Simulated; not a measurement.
This input for CsCl-type RaS was spoiled on purpose:

```yaml
crystal:
  lattice:
    - [3.9460871057, 0.0, 0.0]
    - [0.0, 3.9460871057, 0.0]
    - [0.0, 0.0, 3.9460871057]
  atoms:
    - { symbol: Ra, position: [0.0, 0.0, 0.0] }
    - { symbol: S, position: [0.5, 0.5, 0.5] }
basis:
  ecutwfc: 600
  ecutrho_ratio: 5
kpoints:
  mp_grid: { grid: [6, 6, 6] }
hamiltonian:
  xc: pbe
scf:
  max_iter: 60
output:
  forces: true
  stress: true
```

Launched as:
```sh
dft run input.yaml --threads 2 --pin off --max-ram 3072MiB --backend cpu --events-out ev --progress --plain --runs-dir out
```

Q: What is wrong with it?

A: No occupation method. Against the sound input: scf.occupations: {"method": "gaussian", "width": 0.05} → null (the cap on iterations is only a precaution).

What the program printed:

```
Error: YAML parse error: `scf.occupations.method` is required: fixed only where the cell keeps a band gap throughout the run, explicit beside scf.occupations.values (under evaluate: without them), else a smearing such as fermi_dirac (scf.occupations.width is optional; its entry in the input reference gives the default)
```

The input was refused before any iteration. It ran for 0.03 s on 2 threads of Arm Neoverse V1, on a shared host, peak memory 0.022 GiB. The run before the change (PBE, 600 eV, 6×6×6 mesh) gave:

```tsv
run	P (GPa)	gap on the mesh (eV)	cell moment (μB)	largest force component (eV/Å)
sound	0.0	1.93	–	0.000
```

This is a trial structure: the heavier alkaline earths' oxides and chalcogenides take the rock-salt structure.

Of that run: Kohn–Sham gaps of semilocal functionals lie under measured ones, often by a third or more.
